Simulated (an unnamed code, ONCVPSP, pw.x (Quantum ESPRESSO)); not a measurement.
**Equation-of-state test of one ONCV potential (titanium)**

```
Element                 : Ti (Z = 22)
Generator               : ONCVPSP 4.0.1.1 (patched build)
Type                    : optimised norm-conserving Vanderbilt (ONCV)
Functional              : PBE
Relativity              : scalar-relativistic
Frozen core             : [Ar]
Valence charge          : 4
Reference configuration : 3d2 4s2
Partial waves           : 4s: rc 2.45 bohr, ncon 4, nbas 7, qcut 3.2 1/bohr, 2 projectors, debl 2.3 Ha; p scattering state at 0.16 Ha: rc 2.20 bohr, ncon 4, nbas 8, qcut 4.5 1/bohr, local; 3d: rc 2.50 bohr, ncon 3, nbas 7, qcut 6.5 1/bohr, 2 projectors, debl 1.4 Ha
Local potential         : the p channel
Core correction         : Teter function, fcfact 2.5, rcfact 1.65
```

Atomic tests: cutoffs needed: 15 Ha and 17 Ha (the cutoffs (Ha) at which the residual kinetic energy of the hardest occupied pseudo-wave falls to 1 and 0.1 mHa per electron); ghost test: no bound ghost flagged; GHOST(+) flagged for s at 53.9 eV; largest excitation error: +171 meV (all-electron minus pseudo) for 3d1 4s2, out of 4 test configurations.

Crystal test: fcc Ti in pw.x 7.5, no spin, 14³ k-points, Fermi–Dirac smearing 0.01 Ry, cutoffs 50/200 Ry. The reference is all-electron LAPW (unnamed code) with the same functional, mesh and smearing; V0 and B0 come from Birch–Murnaghan fits to the pressures at five volumes. Errors are pseudo minus all-electron; Δ is the rms difference of the E(V) curves that follow from these fits, minima aligned, over ±6 % about the mean V0. Mesh and smearing are coarse, so the numbers serve the comparison and aren't converged zero-temperature values; the lattice is a test structure that the element need not adopt.

All-electron: a0 = 4.119 Å (V0 = 17.47 Å³/atom), B0 = 106.1 GPa.

Question: How far does the potential miss the all-electron equation of state?

Answer: mean pressure error (GPa): +1.00; a0 (Å): 4.131; a0 error (%): +0.29; B0 error (%): +3.7; Δ (meV/atom): 3.7.

```
V (Å³/atom)  P all-electron (GPa)  P pseudo (GPa)
     16.608                  5.83            7.26
     17.045                  2.70            3.88
     17.482                 -0.10            0.87
     17.919                 -2.60           -1.80
     18.356                 -4.83           -4.18
```

Question: At the middle volume, how do free energy and pressure move when the wave cutoff is lowered (ecutrho kept at four times it)?

Answer:

```tsv
cutoff (Ry)	shift of F (meV/atom)	shift of P (GPa)
22	+995.4	-40.35
30	+42.9	-3.54
40	+3.3	+0.14
```

The run at the middle volume (104 k-points, 8 iterations) took about 12 s on one core of a shared host (Neoverse-N1, 64 threads, 124 GiB, load 35).
